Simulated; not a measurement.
## Structure relaxation of NiP3

The calculation used DFT PBE, scalar-relativistic, plane waves, PAW.

NiP3 was placed on the BiF3 (D0_3) structure type (Fm-3m, No. 225), with Ni in place of Bi, P in place of F, at a guessed volume.

The final relaxation ran on this input, with the default PAW datasets:

```yaml
crystal:
  lattice:
    - [0.0, 2.9782535415, 2.9782535415]
    - [2.9782535415, 0.0, 2.9782535415]
    - [2.9782535415, 2.9782535415, 0.0]
  atoms:
    - { symbol: Ni, position: [0.0, 0.0, 0.0] }
    - { symbol: P, position: [0.5, 0.5, 0.5] }
    - { symbol: P, position: [0.25, 0.25, 0.25] }
    - { symbol: P, position: [0.75, 0.75, 0.75] }
basis:
  ecutwfc: 420
kpoints:
  mp_grid: { grid: [14, 14, 14] }
hamiltonian:
  xc: pbe
scf:
  occupations: { method: gaussian, width: 0.1 }
output:
  forces: true
  stress: true
  eigenvalues: true
relax:
  adjacent_minimum: "off"
  f_tol: 0.01
  max_steps: 80
  cell: { stress_tol: 0.05 }
```

Launched as:

```bash
dft run input.yaml --threads 1 --pin off --max-ram 2560MiB --backend cpu --events-out ev --progress --plain --runs-dir out
```

Time: 25 s on 1 thread of Arm Neoverse V1, on a shared host, peak memory 0.4 GiB.

The program printed at the end:

```
SCF converged after 6 iterations
Free energy (F): -8104.979988 eV
Harris-Foulkes:  -8104.979988 eV  (|F-HF|=9.09e-13)
Internal energy: -8104.970092 eV  (E = F + TS)
E sigma→0 (E₀):  -8104.975040 eV
Entropy (-TS):   -0.009896 eV (-2.474 meV/atom)
Fermi energy:    13.294307 eV
--- Per-component energies (eV) ---
  E_band       = -275.338556
  E_kinetic    = 494.886620
  E_local      = -4862.998466  (includes V_loc(G=0)·N_el)
  E_nonlocal   = 741.957858
  E_hartree    = 2100.075072
  E_xc         = -269.344800
  E_vxc        = -292.184874  (∫ρ·V_xc dr)
  E_paw        = -3342.529030  (= ΣΔE_a)
  E_vpaw       = -557.150331  (= ΣTr[D̂ρ^β])
  E_aug_tail   = 0.000564  (compensation charges beyond the density's cutoff)
  E_ewald      = -2967.017910
  E_smearing   = -0.009896  (= −TS)
  E_closure    =  0.000000  (closes the sum)
  Σ components = -8104.979988   (vs F -8104.979988, Δ=0.00e0)
--- Forces (eV/Å), atoms counted from 1 ---
  atom   1  Ni     0.00000000     0.00000000     0.00000000
  atom   2  P      0.00000000     0.00000000     0.00000000
  atom   3  P      0.00000000     0.00000000     0.00000000
  atom   4  P      0.00000000     0.00000000     0.00000000
  max |Σ_I F_I| component: 6.48e-17 eV/Å
--- Stress (GPa, compression-positive) ---
        0.001914       0.000000       0.000000
        0.000000       0.001914       0.000000
        0.000000       0.000000       0.001914
  P = ⅓ Tr σ = 0.0019 GPa (0.019 kbar)
--- Relaxed structure (3 steps of the walk, 3 accepted, 1 SCFs on fresh bases) ---
  F+E_penalty+E_count = -8104.97998799 eV   max|allowed force component| = 4.233e-16 eV/Å   (the final SCF, on the basis selected at the relaxed cell)
  cell:  # Å, volume = 52.4629 Å³
    - [0.000000, 2.971261, 2.971261]
    - [2.971261, 0.000000, 2.971261]
    - [2.971261, 2.971261, 0.000000]
  atoms:
    - { symbol: Ni, position: [0.000000, 0.000000, 0.000000] }
    - { symbol: P, position: [0.500000, 0.500000, 0.500000] }
    - { symbol: P, position: [0.250000, 0.250000, 0.250000] }
    - { symbol: P, position: [0.75, 0.75, 0.75] }
```

Absolute energies hang on the potentials; compare differences alone.

The result has space group Fm-3m (No. 225). Ni has 8 P at 2.57 Å and 6 P at 2.97 Å; P on Wyckoff site b (1 atom of the primitive cell) is coordinated by 8 P at 2.57 Å and 6 Ni at 2.97 Å; P on Wyckoff site c (2 atoms of the primitive cell) has 4 Ni at 2.57 Å, 4 P at 2.57 Å and 6 P at 2.97 Å.

Against the elements it lies at 0.44 eV/atom. The zero of energy is the elements' standard structures at the same level; no fitted shifts are applied.

For metals, differences of a few meV/atom aren't resolved.

A structure relaxed within its symmetry needn't be a true minimum.